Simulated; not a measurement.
A free-standing honeycomb monolayer of InP, relaxed with r2SCAN: 4 runs, each a calculation of independent-particle optics. In-plane lattice: a = 4.196 Å, b = 4.196 Å, γ = 120.0°; thickness between the outer nuclei 0.41 Å. In has 3 P at 2.46 Å; P has 3 In at 2.46 Å. The structure was generated, not taken from experiment, and needn't be the ground state; spin polarisation is off.

```
In P
1.0
     4.19552    0.00000    0.00000
    -2.09776    3.63342    0.00000
     0.00000    0.00000   24.60000
In P
1 1
Direct
  0.33333 0.66667 0.32492
  0.66667 0.33333 0.34175
```
Two periodic directions, a and b.

On meshes this coarse, single peaks can be features of the mesh. No local fields, no excitons; the zone sum runs over the cells of the mesh, and ε∞ includes the bands left out of the spectrum. Up to four peaks are listed, those above 15 % of the tallest and inside the complete range; the four can differ from row to row. Rows marked drawn have settings drawn at random (some not listed).

```
functional  k mesh  broadening (eV)    scissors (eV)  range (eV)  settings  direct gap on the mesh before scissors (eV)  ε∞ xx  ε∞ yy  ε∞ zz  complete up to (eV)  tallest peaks of mean ε₂ (eV)
       PBE   6×6×1              0.1             0.00        0–12    chosen                                         1.30   2.99   2.99   1.51                 12.0            2.50 3.15 3.75 4.65
    r2SCAN   6×6×1              0.1             0.00        0–12    chosen                                         1.72   2.61   2.61   1.47                 12.0            2.75 4.10 5.05 5.60
       PBE   6×6×1              0.1  0.82 (to HSE06)        0–12    chosen                                         1.30   2.55   2.55   1.46                 12.0            3.30 4.00 4.60 5.50
    PBEsol   6×6×1             0.15             1.00        2–15     drawn                                         1.25   2.53   2.53   1.44                 15.0            3.40 4.80 5.60 6.20
```

A sheet's ε refers to the whole height of the cell: ε − 1 falls as one over that height, zz lacks the depolarisation, and means are over the plane.

The fundamental gap is indirect (1.02 eV with PBE on 6×6×1); the table holds the direct one.

Spin-orbit coupling is left out, which matters wherever the heavy atoms make up the band edges.

Run times: 4 timed runs behind this (inputs of 2 atoms) took 15 to 32 s of wall time each, on 2 threads of AMD EPYC 7R13 (Zen 3). Launch command: `dft run input.yaml --threads 2 --pin off --max-ram 20275MiB --backend cpu --events-out ev --progress --plain --runs-dir out`. The hosts were shared, so the times are rough. The program was a development build.
